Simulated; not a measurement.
All numbers below come from an electronic-structure code, DFT PBE, scalar-relativistic, plane waves, PAW. All cells share a 420 eV cutoff and Γ-centred k meshes spaced about 0.3 Å⁻¹ or finer (0.25 for metals, 2π included). No spin polarisation.

Relaxed structures of Sc2SiF2, with energies over the first row. Coordination counts F atoms around Sc and Si (those within 1.25 times the shortest such distance or 1.15 times the sum of covalent radii, 1.27 where that leaves under three; the shortest distance is added where it exceeds 1.18 times the sum of covalent radii).

```
#      form               sites  V (Å³/atom)           coordination  ΔE (meV/atom)
1      Immm  Sc 4j; Si 2d; F 4i         14.4  Sc 4, Si 8 from 3.4 Å              0
2  P6_3/mmc  Sc 4f; Si 2b; F 4f         15.7  Sc 4, Si 6 from 3.3 Å             53
3      R-3m  Sc 6c; Si 3a; F 6c         18.0  Sc 3, Si 6 from 3.4 Å             75
```

A further structure, relaxed alike:

```
Sc Si F
1.0
     3.75003    0.00000    0.00000
    -1.87501    3.24762    0.00000
     0.00000    0.00000    6.37787
Sc Si F
2 1 2
Cartesian
  1.8750 1.0825 4.7924
  0.0000 2.1651 1.5855
  0.0000 0.0000 0.0000
  1.8750 1.0825 2.5339
  0.0000 2.1651 3.8440
```

**Question.** Where does it fall in the ranking, and at what energy?

**Answer.** It falls between rows 1 and 2, 28 meV/atom above row 1, with space group P-3m1 (No. 164) and 15.5 Å³/atom. The shortest distance is 2.26 Å (Sc–F) in this cell and 2.22 Å (Sc–F) in row 1. Sc has 4 F at 2.26–2.36 Å and 3 Si at 2.68 Å; around Si lie 6 Sc at 2.68 Å; F is surrounded by 4 Sc at 2.26–2.36 Å and 3 F at 2.53 Å.

For metals, differences of a few meV/atom aren't resolved. No dispersion correction is applied, so the spacing and binding between layers, chains or molecules are poorly described (R-3m), and this can change margins and order among such cells. Trial moments fell under 0.15 μB along the way in Immm, P-3m1, P6_3/mmc and R-3m; another start might hold them. With atoms moved at random, row 1 and row 2 came back. Row 3 and the further cell had no clear such test and can be saddle points.

Wall times, where recorded: PBE single point (8 runs, 5 to 10 atoms), 12 to 39 s each on one thread; PBE cell relaxation (4 runs, 5 to 10 atoms), 82 s to 5.5 min each on one thread; PBE phonon run, 5.2 min on 3 threads. They ran on Arm Neoverse V2. Launch command of the longest: `dft run input.yaml --threads 1 --pin off --max-ram 2560MiB --backend cpu --events-out ev --progress --plain --runs-dir out`. This isn't a like-for-like benchmark. The hosts were shared, so the times are rough. The program was a development build.
